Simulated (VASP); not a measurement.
Here is a VASP 6.6.1 calculation.

The input INCAR:

```
  PREC = Accurate
  ENCUT = 400
  EDIFF = 1E-7
  ISMEAR = 0
  SIGMA = 0.03
  LREAL = Auto
  LASPH = True
  NELM = 80
  ALGO = Fast
  ISIF = 2
  LWAVE = False
  LCHARG = False
  GGA = PE
  IVDW = 12
  ISYM = 0
```

Contents of KPOINTS:

```
regular mesh
0
Gamma
  1 1 1
```

POSCAR

```
Si8H3
1.0
    7.6805938572      7.6805938572      0.0000000000
   -7.6805938572      7.6805938572      0.0000000000
    0.0000000000      0.0000000000     23.4276500000
Si H
48 18
Direct
    0.6964000000      0.3001000000      0.4068000000
    0.8183000000      0.6799000000      0.4103000000
    0.0608000000      0.9438000000      0.4085000000
    0.3059000000      0.1937000000      0.4308000000
    0.9661000000      0.5366000000      0.4398000000
    0.2119000000      0.7894000000      0.4253000000
    0.4609000000      0.0328000000      0.4451000000
    0.5494000000      0.4474000000      0.4224000000
    0.8796000000      0.3894000000      0.3766000000
    0.8772000000      0.8718000000      0.3743000000
    0.1371000000      0.1269000000      0.3751000000
    0.3779000000      0.3646000000      0.3773000000
    0.1141000000      0.6255000000      0.3776000000
    0.3752000000      0.8901000000      0.3786000000
    0.6049000000      0.1173000000      0.3791000000
    0.6258000000      0.6186000000      0.3758000000
    0.0009000000      0.2519000000      0.3226000000
    0.0058000000      0.7478000000      0.3123000000
    0.2524000000      0.9972000000      0.3133000000
    0.4993000000      0.2491000000      0.3148000000
    0.2492000000      0.4986000000      0.3247000000
    0.4980000000      0.7540000000      0.3239000000
    0.7444000000      0.0022000000      0.3226000000
    0.7513000000      0.4991000000      0.3132000000
    0.8733000000      0.1262000000      0.2644000000
    0.8767000000      0.6252000000      0.2570000000
    0.1259000000      0.8767000000      0.2566000000
    0.3756000000      0.1243000000      0.2572000000
    0.1266000000      0.3751000000      0.2633000000
    0.3742000000      0.6254000000      0.2652000000
    0.6250000000      0.8736000000      0.2632000000
    0.6223000000      0.3752000000      0.2583000000
    0.7503000000      0.2496000000      0.2030000000
    0.7489000000      0.7513000000      0.2023000000
    0.9969000000      0.0031000000      0.2028000000
    0.2490000000      0.2512000000      0.2024000000
    0.0029000000      0.4978000000      0.2022000000
    0.2522000000      0.7479000000      0.2027000000
    0.5019000000      0.9974000000      0.2021000000
    0.4969000000      0.5027000000      0.2031000000
    0.8750000000      0.3750000000      0.1455000000
    0.8750000000      0.8750000000      0.1455000000
    0.1250000000      0.1250000000      0.1455000000
    0.3750000000      0.3750000000      0.1455000000
    0.1250000000      0.6250000000      0.1455000000
    0.3750000000      0.8750000000      0.1455000000
    0.6250000000      0.1250000000      0.1455000000
    0.6250000000      0.6250000000      0.1455000000
    0.9516000000      0.2984000000      0.1067000000
    0.7984000000      0.4516000000      0.1067000000
    0.9516000000      0.7984000000      0.1067000000
    0.7984000000      0.9516000000      0.1067000000
    0.2016000000      0.0484000000      0.1067000000
    0.0484000000      0.2016000000      0.1067000000
    0.4516000000      0.2984000000      0.1067000000
    0.2984000000      0.4516000000      0.1067000000
    0.2016000000      0.5484000000      0.1067000000
    0.0484000000      0.7016000000      0.1067000000
    0.4516000000      0.7984000000      0.1067000000
    0.2984000000      0.9516000000      0.1067000000
    0.7016000000      0.0484000000      0.1067000000
    0.5484000000      0.2016000000      0.1067000000
    0.7016000000      0.5484000000      0.1067000000
    0.5484000000      0.7016000000      0.1067000000
    0.2297000000      0.7703000000      0.4882000000
    0.2554000000      0.2368000000      0.4872000000
```

Potentials or basis: VASP PAW PBE potentials, release 64 (Si, H).

The run is started by

```bash
$ cat potpaw_PBE.64/Si/POTCAR potpaw_PBE.64/H/POTCAR > POTCAR
$ mpirun -np 8 vasp_gam > vasp.out
```

Problem. Estimate the dispersion energy per atom.

Solution. -0.191 eV.

Problem. Estimate the largest force.

Solution. 0.345 eV/Å.

Forces on the atoms (eV/Å):
```
Si  -0.015 -0.002  0.005
Si  -0.013  0.011 -0.012
Si   0.002 -0.009  0.006
Si  -0.005  0.003 -0.001
Si  -0.003 -0.009  0.016
Si   0.009 -0.004  0.001
Si  -0.001  0.004 -0.028
Si   0.024  0.010 -0.014
Si   0.000 -0.015  0.009
Si   0.013 -0.020 -0.015
Si   0.012  0.003 -0.023
Si  -0.008 -0.010  0.016
Si   0.001  0.031 -0.019
Si   0.001 -0.009 -0.001
Si   0.005  0.020 -0.001
Si   0.014  0.003 -0.004
Si   0.006  0.007  0.000
Si  -0.010 -0.009  0.012
Si  -0.012  0.016  0.010
Si   0.006 -0.014 -0.017
Si  -0.007 -0.007  0.002
Si  -0.008 -0.002  0.016
Si  -0.002 -0.001  0.017
Si  -0.011  0.012 -0.019
Si   0.004  0.001 -0.005
Si  -0.003 -0.005  0.017
Si  -0.008 -0.005  0.012
Si   0.000 -0.003  0.014
Si  -0.001 -0.001 -0.001
Si   0.011  0.006 -0.001
Si  -0.006  0.000 -0.024
Si  -0.006  0.002  0.013
Si   0.003  0.000 -0.004
Si  -0.001 -0.006  0.007
Si  -0.004  0.000  0.007
Si   0.001  0.005 -0.005
Si   0.003  0.003 -0.011
Si  -0.008 -0.005 -0.015
Si   0.004 -0.007  0.017
Si  -0.001  0.009  0.012
Si   0.220 -0.013 -0.029
Si  -0.268  0.015 -0.071
Si  -0.289  0.012 -0.050
Si  -0.255  0.022 -0.059
Si   0.283  0.054 -0.123
Si   0.311 -0.050 -0.142
Si   0.234  0.010 -0.053
Si  -0.231 -0.054 -0.017
H   -0.265 -0.025  0.006
H    0.251  0.010  0.070
H   -0.247  0.026  0.083
H    0.258 -0.002 -0.001
H   -0.249 -0.032  0.082
H    0.269  0.006 -0.007
H   -0.250  0.030  0.072
H    0.291 -0.018  0.000
H   -0.293  0.026 -0.011
H    0.253  0.004  0.070
H   -0.289 -0.020 -0.022
H    0.254 -0.008  0.071
H   -0.260  0.021 -0.008
H    0.251 -0.008  0.070
H   -0.248 -0.026  0.077
H    0.276  0.019  0.013
H    0.000 -0.002 -0.004
H    0.011  0.002 -0.006
```

Run time: the PBE+D3(BJ) single point behind this (66 atoms in its input) took 54 s of wall time on 8 MPI ranks of AMD EPYC 9R45 (Zen 5). The host was shared, so the time is rough.
